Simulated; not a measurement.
# Trial structures of YNb4N: starts and ends

Method: DFT PBE, scalar-relativistic, plane waves, PAW. All cells share a 420 eV cutoff and Γ-centred k meshes spaced at most about 0.3 Å⁻¹ (about 0.25 or finer for metals, 2π included). No spin polarisation in the final relaxations.

Each guess was relaxed in cell and atoms at zero pressure, within the symmetry of its start. These are static total energies at zero pressure. Coordination counts Nb or Y atoms around N (for each partner element, those within 1.25 times its shortest distance or 1.15 times the sum of covalent radii, where it is the nearest in units of that sum or under 1.3; the shortest distance is added where it is long for a bond).

| guess | made from | start group | V start (Å³/atom) | end group | V end (Å³/atom) | coordination at the end | gap on mesh (eV) | E over the lowest end (meV/atom) |
| --- | --- | --- | --- | --- | --- | --- | --- | --- |
| 1 | MgTiH4 type | P4/mmm | 13.3 | P4/mmm | 19.9 | N 8 | 0 | 0 |
| 2 | H4BrN type | P-43m | 13.9 | P-43m | 21.6 | N 4 | 0 | 909 |
| 3 | TaTiB4 type | P6/mmm | 14.1 | ? | ? | ? | ? | ? |
| 4 | ZrAlFe4 type | F-43m | 17.1 | F-43m | 19.9 | N 4 from 3.4 Å | 0 | 759 |

Guess 3 as it starts:

```
CELL_PARAMETERS angstrom
3.57849 0.00000 0.00000
-1.78924 3.09906 0.00000
0.00000 0.00000 7.62308
ATOMIC_POSITIONS crystal
Y 0.00000 0.00000 0.50000
Nb 0.33333 0.66667 0.74314
Nb 0.33333 0.66667 0.25686
Nb 0.66667 0.33333 0.74314
Nb 0.66667 0.33333 0.25686
N 0.00000 0.00000 0.00000
```

Task: Fill in the missing row: what does this guess relax into, and where does it rank?

Result: It ends in space group P6/mmm (No. 191), with a = 4.849 Å, c = 5.355 Å, 18.2 Å³/atom and no gap. It lies 0.47 eV/atom over the lowest end, above guess 1 and below guess 4. Counting Nb or Y atoms around N, this end has N 2 and the lowest (guess 1) has N 8.

```
Y Nb N
1.0
     4.84934    0.00000    0.00000
    -2.42467    4.19965    0.00000
     0.00000    0.00000    5.35454
Y Nb N
1 4 1
Direct
  0.00000 0.00000 0.50000
  0.33333 0.66667 0.75143
  0.33333 0.66667 0.24857
  0.66667 0.33333 0.75143
  0.66667 0.33333 0.24857
  0.00000 0.00000 0.00000
```

Energies over the elements count from the elements' standard structures at the same level (N₂ as a molecule), with no fitted energy shifts.

Task: Is the lowest end bound against the elements?

Result: No: its formation energy is +0.40 eV/atom. A positive value: parting into the elements would lower its energy.

A magnetic state wasn't ruled out in cells without spin, among them F-43m, P-43m. Cells relaxed within their symmetry can be saddle points. A lower structure may well exist outside this small set. Some candidate types were left out of the draw beforehand, so a known form may be missing.

Time and hardware: 4 of the runs behind this (PBE cell relaxation; inputs of 6 atoms) needed 62 s to 2.5 min of wall time each, on one thread of Arm Neoverse V1. Launch command: `dft run input.yaml --threads 1 --pin off --max-ram 2560MiB --backend cpu --events-out ev --progress --plain --runs-dir out`. The hosts were shared, so the times are rough. The program was a development build.
